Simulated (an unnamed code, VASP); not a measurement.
**Al3Cu: VASP beside the unnamed code**

INCAR

```
SYSTEM = Al3Cu
PREC = Accurate
ENCUT = 520
EDIFF = 1E-7
ISMEAR = 0
SIGMA = 0.1
LREAL = .False.
LASPH = .True.
NELM = 60
ALGO = Fast
ISIF = 2
LWAVE = .False.
LCHARG = .False.
GGA = PE
NBANDS = 18
```

The input KPOINTS:

```
regular mesh
0
Gamma
  4 4 6
  0 0 0
```

Contents of POSCAR:

```
Al3Cu
1.0
    2.8794411500     -3.2900926900      0.0000000000
    2.8794411500      3.2900926900      0.0000000000
    0.0000000000      0.0000000000      3.5141248400
Al Cu
3 1
Direct
    0.8365818700      0.8365818700      0.0000000000
    0.1634181300      0.1634181300      0.0000000000
    0.5000000000      0.5000000000      0.0000000000
    0.0000000000      0.0000000000      0.5000000000
```

Input for the unnamed code:

```yaml
crystal:
  lattice:
    - [2.87944115, -3.29009269, 0.0]
    - [2.87944115, 3.29009269, 0.0]
    - [0.0, 0.0, 3.51412484]
  atoms:
    - { symbol: Al, position: [0.83658187, 0.83658187, 0.0] }
    - { symbol: Al, position: [0.16341813, 0.16341813, 0.0] }
    - { symbol: Al, position: [0.5, 0.5, 0.0] }
    - { symbol: Cu, position: [0.0, 0.0, 0.5] }
basis:
  ecutwfc: 420
kpoints:
  mp_grid: { grid: [4, 4, 6] }
hamiltonian:
  xc: pbe
scf:
  occupations: { method: gaussian, width: 0.1 }
  lower_state_search: "off"
output:
  forces: true
  stress: true
  eigenvalues: true
```

Alike in both runs: task single point; functional PBE; k mesh 4 × 4 × 6; occupations gaussian, width 0.1 eV; no spin polarisation.

|  | VASP | unnamed code |
| --- | --- | --- |
| version | VASP 6.6.1 | unnamed code |
| potentials or method | VASP PAW PBE potentials, release 64 (Al, Cu) | scalar-relativistic, plane waves, PAW |
| plane-wave cutoff (eV) | 520 | 420 |
| valence electrons in the cell | 20 | 28 |

|  | VASP | unnamed code | unnamed code less VASP |
| --- | --- | --- | --- |
| gap on the k mesh at the Fermi level (eV) | none | none | - |
| rms of the force components (eV/Å) | 2.190 | 2.189 | -0.0010 |

Atom by atom the forces differ by 0.001 eV/Å (rms over components). A gap of «none» marks a metal or a gap that the smearing closes. The functional is the same, so the differences come from potentials, cutoffs and numerics. The two sets of potentials don't hold the same shells in valence.

Caveats: the k mesh is coarse (spacing up to 0.36 Å⁻¹), so the values aren't converged; forces of over 1 eV/Å show positions far from the minimum, so gaps and moduli don't describe the material at rest.

Run times:

|  | VASP | unnamed code |
| --- | --- | --- |
| wall time | not given | 2.3 s |
| run on | 1 core | 1 thread |
| processor | Intel Xeon 6975P-C | Arm Neoverse V2 |
| launch command | `mpirun -np 1 vasp_std > vasp.out` | `dft run input.yaml --threads 1 --pin off --max-ram 2560MiB --backend cpu --events-out ev --progress --plain --runs-dir out` |

Each run was timed once on a shared host, so it is rough. A time includes anything else that the run computed. The unnamed code was a development build. These times show the scale of the cost.
